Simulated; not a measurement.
## CrB-type SrPb

The computed numbers are results of PBE, scalar-relativistic (no spin polarisation) in a plane-wave PAW code at 420 eV, 3×5×5 k-mesh, Gaussian smearing of 0.05 eV; PAW files: the program's generated set soft_2.

```yaml
crystal:
  lattice:
    - [5.12279, -12.40283, 0.00000]
    - [2.56139, 6.20141, 0.00000]
    - [0.00000, 0.00000, 4.71138]
  atoms:
    - { symbol: Sr, position: [0.43331, 0.13338, 0.25000] }
    - { symbol: Sr, position: [0.06669, 0.86662, 0.75000] }
    - { symbol: Pb, position: [0.29230, 0.41541, 0.25000] }
    - { symbol: Pb, position: [0.20770, 0.58459, 0.75000] }
    - { symbol: Sr, position: [0.93331, 0.13338, 0.25000] }
    - { symbol: Sr, position: [0.56669, 0.86662, 0.75000] }
    - { symbol: Pb, position: [0.79230, 0.41541, 0.25000] }
    - { symbol: Pb, position: [0.70770, 0.58459, 0.75000] }
```

The compound is reported in the structure type of the start.

The cell above (space group Cmcm at a tolerance of 0.05 Å) comes from a relaxation within its symmetry on a finer mesh. All atoms were then moved at random (spread 0.05 Å) and the cell was relaxed without symmetry.

A non-hydrostatic stress of up to 0.2 GPa remains in this cell.

**Question.** Is the structure a local minimum under this test?

**Answer.** It returns: the energy ends 0.6 meV/atom under the undisturbed cell and space group Cmcm is found again (tolerance 0.05 Å). The test covers only distortions that fit this cell.

step (a selection, trial steps included), E − E(end) (meV/atom) and a bar:
```
        1        7.2 ##############################
        2        0.2 #
        3        0.0 
        4        0.0
```

For elements this heavy, spin–orbit coupling would shift levels and gaps; it isn't included here. The k-mesh is coarse, so small energy differences aren't converged.

Wall times with 8 atoms in the input, where recorded: PBE single point, 14 s; PBE cell relaxation, 2.6 min. They ran on 2 threads of Arm Neoverse V2. Launch command: `dft run input.yaml --threads 2 --pin off --max-ram 2662MiB --backend cpu --events-out ev --progress --plain --runs-dir out`. Each time covers all that its run computed. The hosts were shared, so the times are rough. The program was a development build.
